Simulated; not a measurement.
Level of theory: DFT PBE, scalar-relativistic, plane waves, PAW. Several structures of Hf3TlS4 were relaxed, and the powder pattern of one of them was computed from 10° to 70° in 2θ (λ = 1.5406 Å; lines under 1 % are left out).

Cu Kα1 powder pattern (kinematic, no thermal factors).
2θ (°) (relative intensity): 18.06 (6), 24.16 (50), 27.68 (72), 30.27 (2), 33.25 (13), 36.59 (2), 37.06 (100), 39.55 (60), 41.52 (18), 42.96 (4), 43.80 (3), 46.49 (3), 46.88 (37), 49.48 (4), 50.64 (1), 51.88 (10), 54.97 (2), 56.17 (3), 57.17 (21), 57.64 (13), 59.81 (6), 60.47 (1), 62.97 (16), 63.08 (3), 63.76 (2), 64.68 (15), 65.12 (7), 67.77 (3), 69.81 (1)

**Question.** Which structure gives it?
A.

```
Hf Tl S
1.0
     1.82196    1.05191   14.77866
    -1.82196    1.05191   14.77866
     0.00000   -2.10382   14.77866
Hf Tl S
3 1 4
Cartesian
  0.0000 0.0000 10.3588
  0.0000 0.0000 22.1680
  0.0000 0.0000 33.9772
  0.0000 0.0000 0.0000
  0.0000 0.0000 38.4214
  0.0000 0.0000 5.9146
  0.0000 0.0000 17.7276
  0.0000 0.0000 26.6084
```

B.

```
Hf Tl S
1.0
    -1.67427    3.95180    5.70292
     1.67427   -3.95180    5.70292
     1.67427    3.95180   -5.70292
Hf Tl S
3 1 4
Cartesian
  0.0000 3.9518 0.0000
  0.0000 3.9518 3.0786
  1.6743 0.0000 2.6243
  0.0000 0.0000 0.0000
  1.6743 2.5059 -1.6219
  0.0000 1.4459 7.3248
  0.0000 1.4459 4.0810
  1.6743 2.5059 1.6219
```

C.

```
Hf Tl S
1.0
     3.21976    0.00000    0.00000
     0.00000    3.21976    0.00000
     0.00000    0.00000   14.72487
Hf Tl S
3 1 4
Direct
  0.50000 0.50000 0.27633
  0.50000 0.50000 0.50000
  0.50000 0.50000 0.72367
  0.50000 0.50000 0.00000
  0.00000 0.00000 0.81502
  0.00000 0.00000 0.18498
  0.00000 0.00000 0.39513
  0.00000 0.00000 0.60487
```

**Answer.** C. Its strongest line, at 2θ = 37.06°, has d = λ/(2 sin θ) = 2.424 Å and is the (1 0 4) reflection of the conventional P4/mmm cell with a = 3.220 Å, c = 14.725 Å. The others have their strongest lines at 32.6° (A); 22.5° (B).

The cells needn't be stable.
